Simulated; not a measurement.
Theory: DFT PBE, scalar-relativistic, plane waves, PAW. Cutoff 420 eV, Γ-centred meshes of about 0.25 Å⁻¹ or finer for metals and 0.3 Å⁻¹ for insulators (2π included), Gaussian smearing. No spin polarisation.

These are static total energies at zero pressure.

Two forms of MgGe5N were relaxed alike.

A.

Space group P1 (No. 1). a = 4.433 Å, b = 4.569 Å, c = 7.473 Å, α = 78.94°, β = 80.88°, γ = 72.86°
```json
{"atom": "Mg", "site": "1a", "symmetry": "1", "x": "0.3424", "y": "0.4032", "z": "0.4402"}
{"atom": "Ge", "site": "1a", "symmetry": "1", "x": "0.0561", "y": "0.0681", "z": "0.7488"}
{"atom": "Ge", "site": "1a", "symmetry": "1", "x": "0.1020", "y": "0.1583", "z": "0.2061"}
{"atom": "Ge", "site": "1a", "symmetry": "1", "x": "0.7384", "y": "0.7877", "z": "0.2974"}
{"atom": "Ge", "site": "1a", "symmetry": "1", "x": "0.6595", "y": "0.8082", "z": "0.9627"}
{"atom": "Ge", "site": "1a", "symmetry": "1", "x": "0.4672", "y": "0.4817", "z": "0.7769"}
{"atom": "N", "site": "1a", "symmetry": "1", "x": "0.2634", "y": "0.1679", "z": "0.9428"}
```

B.

Space group Cm (No. 8). a = 9.459 Å, b = 6.734 Å, c = 4.566 Å, α = 90.00°, β = 94.80°, γ = 90.00°
```csv
atom,site,symmetry,x,y,z
Mg,2a,m,0.9658,0.0000,0.2642
Ge,2a,m,0.3161,0.0000,0.9657
Ge,2a,m,0.7049,0.0000,0.9794
Ge,2a,m,0.5315,0.0000,0.3950
Ge,4b,1,0.2530,0.7568,0.4897
N,2a,m,0.1799,0.0000,0.2700
```

Question: Which would you expect to be lower, and how large is the difference?

Answer: A is lower, by 39 meV/atom. A has space group P1 (No. 1), 20.2 Å³/atom and no gap on its mesh; B has space group Cm (No. 8), 20.7 Å³/atom and no gap. A and B both hold Ge–Ge nets. Even the lower one lies +0.19 eV/atom against the reference forms of the elements (uncorrected), so neither is stable at this level. In A, Mg has 6 Ge at 2.74–3.13 Å; Ge on its first site has 1 N at 2.02 Å, 1 Ge at 2.58 Å, 2 Ge at 2.74–2.75 Å and 1 Mg at 2.85 Å; N has 4 Ge at 1.98–2.03 Å; 4 more sites not described. In B, Mg has 1 N at 2.02 Å and 1 Ge at 2.69 Å; around Ge on a site of symmetry m lie 1 N at 1.97 Å and 3 Ge at 2.71–2.75 Å; N has 3 Ge at 1.97–2.01 Å and 1 Mg at 2.02 Å; 3 more sites not described. Both come from trial cells of a structure search, whose lowest cell (P-6m2, 18.5 Å³/atom) lies 79 meV/atom below the lower of the two.

Cells relaxed within their symmetry can be saddle points. Some types were kept out of the candidates beforehand, so the set may lack a known form.

Time and hardware: 3 of the runs behind this (PBE cell relaxation; inputs of 7 atoms) took 4.2 to 12 min of wall time each, on one thread of Arm Neoverse V1. Launch command: `dft run input.yaml --threads 1 --pin off --max-ram 2560MiB --backend cpu --events-out ev --progress --plain --runs-dir out`. The hosts were shared, and the program was a development build.
